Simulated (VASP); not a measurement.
SrTe:

```
CELL_PARAMETERS angstrom
0.00000 3.72483 3.72483
3.72483 0.00000 3.72483
3.72483 3.72483 0.00000
ATOMIC_POSITIONS crystal
Sr 0.00000 0.00000 0.00000
Te 0.25000 0.25000 0.25000
```

The cell was built by a generator and needn't be a form met in nature.

Base run:

* Program: VASP 6.6.1
* Functional: r2SCAN
* Potentials or basis: VASP PAW PBE potentials, release 64 (Sr_sv, Te)
* Cutoff: 520 eV
* k mesh: 4 × 4 × 4
* Occupations: gaussian, width 0.01 eV
* Spin: no spin polarisation

Its results: band gap on the k mesh 3.23 eV, indirect (least direct gap 3.36 eV); pressure 0.0 GPa.

Question: The run is repeated on the same cell with these changes: functional from r2SCAN to HSE06. What comes out?

Answer: Band gap on the k mesh 3.53 eV, indirect (least direct gap 3.65 eV); pressure 0.0 GPa.

HSE06 gives the wider gap, since exact exchange removes part of the self-interaction.

Caveats: the PAW data sets were made with another functional, which shifts forces and pressure a little; spin-orbit coupling is left out, which moves the levels of the heavy elements.

A k mesh can miss the band edges.

Not every run made on this cell is shown here.

Wall times with 2 atoms in the input: r2SCAN single point, 58 s; HSE06 single point, 8.1 min. They ran on one MPI rank of Intel Xeon Platinum 8488C (Sapphire Rapids). Launch command: `mpirun -np 1 vasp_std > vasp.out`. This isn't a like-for-like benchmark. The hosts were shared with other jobs.
